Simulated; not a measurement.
## Kick test of a cell of LiGeN

It was reached by relaxing an invented guess, and it needn't be the stable form of this composition.

Method: DFT PBE, scalar-relativistic, plane waves, PAW. Settings: cutoff 420 eV, Γ-centred mesh 12×12×12 on the computed 3-atom cell, Gaussian smearing of 0.02 eV; no spin polarisation.

The cell below (3 atoms, space group R3m (No. 160)) is relaxed within its symmetry.

```
Li Ge N
1.0
     1.50467    0.86872    4.82763
    -1.50467    0.86872    4.82763
     0.00000   -1.73744    4.82763
Li Ge N
1 1 1
Direct
  0.00333 0.00333 0.00333
  0.51123 0.51123 0.51123
  0.24745 0.24745 0.24745
```

For the test a repeat of it with 6 atoms (edges 3.01, 5.13, 5.21 Å) was strained at random (σ = 1.5 % a component), the atoms were moved at random (σ = 0.10 Å), and all was relaxed again on a coarse 4×4×4 mesh (in the run’s order of axes) with 0.10 eV smearing, with no symmetry imposed.

**Question.** Is the structure stable against such a distortion?

**Answer.** It doesn't return. The energy falls by 24 meV/atom on that mesh, the volume changes by -1.8 %, and the end has space group P3m1 (No. 156) at a loose tolerance. Relaxed again on a 10×10×6 mesh with 0.02 eV smearing, the new structure lies 24 meV/atom below the first (mesh in the axes of the run's cell; the cell below is made exact in the group named). Space group P3m1 (No. 156), trigonal, a = 3.013 Å, c = 4.733 Å. Li is surrounded by 3 N at 2.15 Å; around Ge lie 3 N at 2.01 Å; N has 3 Ge at 2.01 Å and 3 Li at 2.15 Å.

Space group P3m1 (No. 156). a = 3.013 Å, b = 3.013 Å, c = 4.733 Å, α = 90.00°, β = 90.00°, γ = 120.00°
| atom | site | symmetry | x | y | z |
| --- | --- | --- | --- | --- | --- |
| Li | 1a | 3m. | 0.0000 | 0.0000 | 0.0109 |
| Ge | 1c | 3m. | 0.6667 | 0.3333 | 0.5314 |
| N | 1b | 3m. | 0.3333 | 0.6667 | 0.7438 |

Wall-clock times, where recorded: PBE single point (6 atoms), 4.1 s; PBE cell relaxation (3 runs, 3 to 6 atoms), 53 to 93 s each. They ran on one thread of Intel Xeon Platinum 8259CL (Skylake/Cascade Lake). Launch command: `dft run input.yaml --threads 1 --pin off --max-ram 2560MiB --backend cpu --events-out ev --progress --plain --runs-dir out`. The times give a sense of scale, and aren't a controlled comparison. The hosts were shared with other jobs. The program was a development build.
